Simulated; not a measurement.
**Ca started on an Al site in wurtzite AlN, 96 atoms, charge −1**

Theory: DFT, PBEsol, PAW, plane waves.

Command:

```sh
dft run in.yaml --threads 8 --pin off --max-ram 118750MiB --runs-dir r --events-out ev --progress --plain --backend cuda --devices 0, --max-vram 170GiB
```

The input less its lattice and atoms:

```yaml
crystal:
  symmetry: { detect: false }
kpoints:
  mp_grid: { grid: [1, 1, 1], shift: [0.25, 0.25, 0.25] }
hamiltonian:
  xc: pbesol
total_charge: -1
scf:
  occupations: { method: fermi_dirac, width: 0.01 }
relax:
  f_tol: 0.03
  max_steps: 80
  escape_saddle: false
  adjacent_minimum: "off"
output:
  forces: true
  eigenvalues: true
  populations: true
  charged_corrections: { epsilon: 8.5 }
```

Start:

```
Al N Ca
1.0
     9.34145    0.00000    0.00000
     0.00000   10.78657    0.00000
     0.00000    0.00000    9.96706
Al N Ca
47 48 1
Direct
  0.16784 0.08069 0.24839
  0.16538 0.08676 0.75183
  0.99594 0.33082 0.24828
  0.00194 0.33267 0.74723
  0.49717 0.08346 0.24952
  0.50319 0.08044 0.74795
  0.33216 0.33245 0.24967
  0.33041 0.33254 0.74999
  0.16603 0.58257 0.25008
  0.16992 0.58259 0.74997
  0.99762 0.83131 0.24506
  0.00012 0.83446 0.75006
  0.83716 0.08225 0.24469
  0.83461 0.08110 0.75018
  0.66444 0.33404 0.24760
  0.66973 0.33642 0.75013
  0.49904 0.58371 0.25262
  0.50282 0.58342 0.74467
  0.33406 0.83207 0.24613
  0.32893 0.83151 0.74923
  0.83198 0.58206 0.24821
  0.83294 0.58407 0.74967
  0.66797 0.83076 0.25212
  0.66738 0.83273 0.74811
  0.99992 0.16418 0.49709
  0.99943 0.16737 0.99827
  0.33300 0.16806 0.50084
  0.33270 0.16872 0.99783
  0.16802 0.41803 0.49654
  0.16576 0.41404 0.99748
  0.99794 0.66590 0.49748
  0.00029 0.66663 0.99819
  0.66604 0.16592 0.49989
  0.66603 0.16385 0.99791
  0.50129 0.41581 0.99718
  0.33458 0.66960 0.49935
  0.33446 0.66429 0.99997
  0.16636 0.91843 0.49701
  0.16465 0.91828 0.99750
  0.83436 0.41572 0.49775
  0.83418 0.41518 0.00030
  0.66820 0.66523 0.49940
  0.66673 0.66769 0.99786
  0.50233 0.91157 0.49539
  0.49912 0.91853 0.99692
  0.83223 0.91486 0.49684
  0.83211 0.91824 0.99608
  0.99752 0.16756 0.18960
  0.99931 0.16704 0.68796
  0.33518 0.16462 0.18626
  0.33052 0.16761 0.69007
  0.16536 0.42018 0.18966
  0.16679 0.41847 0.68401
  0.99962 0.66684 0.18951
  0.00056 0.66697 0.69111
  0.66495 0.16300 0.19022
  0.66361 0.16524 0.69095
  0.50029 0.41515 0.18582
  0.49834 0.41680 0.69096
  0.33457 0.66583 0.18656
  0.33195 0.66673 0.69013
  0.16373 0.91772 0.19280
  0.16827 0.92041 0.68794
  0.83241 0.41536 0.18588
  0.83238 0.41700 0.69120
  0.66778 0.66571 0.19261
  0.66541 0.66696 0.68676
  0.49761 0.91551 0.18830
  0.50286 0.91888 0.68789
  0.82999 0.91663 0.18876
  0.83056 0.91443 0.68727
  0.16831 0.08400 0.44100
  0.16592 0.08256 0.93984
  0.99833 0.33019 0.43939
  0.99993 0.33084 0.94090
  0.50063 0.08638 0.43511
  0.50186 0.08342 0.94111
  0.33076 0.33447 0.43614
  0.33160 0.33244 0.93967
  0.16719 0.58320 0.43839
  0.16809 0.58376 0.93896
  0.00009 0.83216 0.44142
  0.00183 0.83451 0.93936
  0.83389 0.08547 0.43809
  0.83112 0.08013 0.94108
  0.67403 0.33052 0.44078
  0.67166 0.33090 0.93694
  0.50000 0.58389 0.44312
  0.50149 0.58085 0.94004
  0.33719 0.83562 0.44041
  0.33169 0.83133 0.94057
  0.83575 0.58296 0.43928
  0.83036 0.58449 0.93767
  0.66821 0.83635 0.43923
  0.66644 0.83366 0.94127
  0.49902 0.41867 0.49891
```

Steps:

```json
{"step": "start", "energy less the first (eV)": "0.000", "largest force component (eV/Å)": "7.520"}
{"step": "1", "energy less the first (eV)": "-3.236", "largest force component (eV/Å)": "2.704"}
{"step": "2", "energy less the first (eV)": "-4.102", "largest force component (eV/Å)": "0.317"}
{"step": "3", "energy less the first (eV)": "-4.130", "largest force component (eV/Å)": "0.038"}
{"step": "4", "energy less the first (eV)": "-4.130", "largest force component (eV/Å)": "0.084"}
{"step": "5", "energy less the first (eV)": "-4.131", "largest force component (eV/Å)": "0.004"}
```

End:

```
Al N Ca
1.0
     9.34145    0.00000    0.00000
     0.00000   10.78657    0.00000
     0.00000    0.00000    9.96706
Al N Ca
47 48 1
Direct
  0.16604 0.08271 0.24928
  0.16595 0.08297 0.74807
  0.99990 0.33392 0.24992
  0.99993 0.33317 0.74743
  0.49991 0.08264 0.24890
  0.49992 0.08334 0.74707
  0.32922 0.33057 0.24515
  0.33265 0.33235 0.75413
  0.16675 0.58289 0.24862
  0.16724 0.58274 0.74723
  0.99993 0.83250 0.24828
  0.99992 0.83201 0.74900
  0.83379 0.08272 0.24929
  0.83389 0.08296 0.74805
  0.67064 0.33056 0.24513
  0.66721 0.33234 0.75413
  0.49993 0.58823 0.24485
  0.49992 0.58416 0.75407
  0.33237 0.83363 0.24910
  0.33321 0.83358 0.74799
  0.83310 0.58292 0.24864
  0.83261 0.58275 0.74721
  0.66747 0.83363 0.24910
  0.66663 0.83358 0.74799
  0.99992 0.16731 0.49731
  0.99994 0.16687 0.99856
  0.32875 0.16347 0.49706
  0.33278 0.16431 0.99853
  0.16489 0.41428 0.49756
  0.16508 0.41679 0.99847
  0.99996 0.66458 0.49816
  0.99994 0.66571 0.99848
  0.67115 0.16346 0.49703
  0.66711 0.16430 0.99852
  0.49994 0.41648 0.99664
  0.33306 0.67205 0.49713
  0.33159 0.66788 0.99852
  0.16364 0.91594 0.49919
  0.16605 0.91641 0.99832
  0.83498 0.41430 0.49755
  0.83482 0.41681 0.99846
  0.66680 0.67205 0.49716
  0.66831 0.66788 0.99851
  0.49994 0.91703 0.49752
  0.49994 0.91637 0.99848
  0.83625 0.91593 0.49918
  0.83384 0.91641 0.99832
  0.99991 0.16711 0.18951
  0.99993 0.16653 0.68878
  0.33316 0.16282 0.18732
  0.33258 0.16614 0.68961
  0.16430 0.41786 0.18714
  0.16732 0.41606 0.68978
  0.99994 0.66621 0.18935
  0.99993 0.66584 0.68899
  0.66668 0.16280 0.18730
  0.66727 0.16613 0.68959
  0.49993 0.41682 0.19256
  0.49994 0.41653 0.71789
  0.32992 0.66836 0.18720
  0.33364 0.66706 0.68952
  0.16565 0.91643 0.18867
  0.16562 0.91599 0.69010
  0.83554 0.41791 0.18713
  0.83256 0.41606 0.68979
  0.66994 0.66837 0.18719
  0.66620 0.66707 0.68953
  0.49993 0.91557 0.18950
  0.49993 0.91641 0.68872
  0.83421 0.91643 0.18868
  0.83425 0.91598 0.69008
  0.16266 0.07921 0.43953
  0.16548 0.08249 0.93871
  0.99991 0.33376 0.44002
  0.99993 0.33277 0.93791
  0.49991 0.08345 0.43990
  0.49993 0.08248 0.93793
  0.30918 0.31949 0.42882
  0.33044 0.33115 0.94500
  0.16775 0.58287 0.43998
  0.16641 0.58321 0.93794
  0.99994 0.83033 0.43922
  0.99993 0.83224 0.93951
  0.83718 0.07920 0.43955
  0.83439 0.08249 0.93869
  0.69083 0.31942 0.42874
  0.66944 0.33115 0.94499
  0.49992 0.61110 0.42838
  0.49993 0.58653 0.94498
  0.33005 0.83836 0.43959
  0.33290 0.83420 0.93863
  0.83209 0.58296 0.44003
  0.83346 0.58321 0.93791
  0.66980 0.83837 0.43959
  0.66696 0.83421 0.93863
  0.50000 0.41786 0.49394
```

Self-consistency was reached.

Time: 4.5 s of wall time on one NVIDIA GB200 with 8 processor threads, on a host shared with other runs; peak host memory 1.9 GiB.

**Question.** How much energy did the relaxation gain, and which atom moved most?

**Answer.** 4.13 eV in 5 steps, from a start with small random displacements; atom 88 (N) moved 0.33 Å, the median atom 0.04 Å (drift of the whole cell removed).

The one k point has no symmetry partners, which can distort the end along one axis.
